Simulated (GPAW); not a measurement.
Runs of GPAW 26.7.0 on MnSe. The structure is cubic, space group Pm-3m (No. 221). Conventional cell: a = 3.367 Å, b = 3.367 Å, c = 3.367 Å, α = 90.00°, β = 90.00°, γ = 90.00°. Around Mn (site symmetry m-3m) lie 8 Se at 2.92 Å. Se (site symmetry m-3m) has 8 Mn at 2.92 Å as nearest neighbours. The cell comes from a database or a generator and needn't be the stable form of this composition.

| level | potentials or basis | spin | U | fixed moment (μB) | gap on the mesh (eV) | pressure (GPa) | moment (μB) |
| --- | --- | --- | --- | --- | --- | --- | --- |
| PBEsol+U | PAW data sets generated in the run's folder for this functional, pw | collinear, ferromagnetic start | Mn d U = 6 eV | 1.0 | - | (b) | 1.00 |
| PBE+U | GPAW PAW data sets (gpaw-data 1.2.1), pw | collinear, ferromagnetic start | Mn d U = 3 eV | 2.0 | - | -13.2 | 2.00 |
| PBEsol+U | PAW data sets generated in the run's folder for this functional, pw | off | Mn d U = 7 eV | - | none | -28.2 | - |
| PBE+U | GPAW PAW data sets (gpaw-data 1.2.1), pw | collinear, ferromagnetic start | Mn d U = 7 eV | - | none | (a) | 4.94 |
| PBE+U | GPAW PAW data sets (gpaw-data 1.2.1), pw | collinear, ferromagnetic start | Mn d U = 3 eV | - | none | 3.8 | 4.82 |

Alike in all rows: task single point; cell as given; k mesh 6 × 6 × 6; cutoff (eV) 600; smearing gaussian 0.05 eV.

Fill in the values left out.

(a) 7.8; (b) -1.7.

Caveats: a cell with one magnetic atom can't hold antiferromagnetic order, which such compounds often take (some runs); the total moment is fixed, so each spin has its own Fermi level (some runs); the pressure on the cell as given is tens of GPa (some runs); U without spin polarisation on a metal has little footing (some runs).

A k mesh can miss the band edges, and the runs leave out spin-orbit coupling on Se.

A gap of «none» marks a metal or a gap under the smearing width.

Wall times with 2 atoms in the input: PBE+U single point (3 runs), 6.5 to 8 s each; PBEsol+U single point (2 runs), 7.4 to 14 s each. They ran on one thread of AMD EPYC 9R45 (Zen 5). The times give a sense of scale, and aren't a controlled comparison. The hosts were shared with other jobs.
